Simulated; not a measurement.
KAgF₂, ordered on the rocksalt lattice (R-3m) with 4 atoms a cell, relaxed with r2SCAN. The symmetry is R-3m (No. 166, trigonal); a = 3.651 Å, c = 17.195 Å in the conventional setting, 16.54 Å³ an atom. K is surrounded by 6 F at 2.61 Å; Ag is surrounded by 6 F at 2.49 Å; F is surrounded by 3 Ag at 2.49 Å and 3 K at 2.61 Å.

```xyz
4
Lattice="1.8256 1.0540 5.7318 -1.8256 1.0540 5.7318 0.0000 -2.1080 5.7318" Properties=species:S:1:pos:R:3 pbc="T T T"
K     1.8256    1.0540    5.7318
Ag    0.0000    0.0000    8.5976
F     0.0000    0.0000    4.1926
F     0.0000    0.0000   13.0027
```

The questions ask for values computed with an electronic-structure code on this geometry. Simulation only: non-magnetic, and no claim that this is the phase found in nature.

Given (8×8×8 mesh): PBE gives an indirect gap of 1.77 eV, from L to Γ; the least direct gap is 1.86 eV at Γ.

(1) Estimate the gap with PBE+SOC on 8×8×8.

(2) How does the gap change from PBE to r2SCAN (8×8×8)?

(3) How does the gap change from PBE to HSE06 (6×6×6)?

(4) Estimate the gap with PBE0 on 6×6×6.

(5) Roughly how does the cost of the HSE06 run (6×6×6) compare with r2SCAN's (8×8×8)?

Answers

(1) PBE+SOC gives an indirect gap of 1.70 eV, from T to Γ; the least direct gap is 1.77 eV at Γ. The gap differs by -0.07 eV from PBE's.

(2) r2SCAN gives an indirect gap of 2.24 eV, from L to Γ; the least direct gap is 2.32 eV at Γ. The gap differs by +0.47 eV from PBE's.

(3) The HSE06 gap is indirect, 3.74 eV (L to Γ), below the direct gap of 3.83 eV at Γ. The gap differs by +1.97 eV from PBE's.

(4) PBE0 gives an indirect gap of 4.49 eV, from L to Γ; the least direct gap is 4.58 eV at Γ. The gap differs by +2.72 eV from PBE's.

(5) About 28 times as much (14 core-minutes against 30 core-seconds, on a shared machine).

Only the levels marked +SOC include spin-orbit coupling.
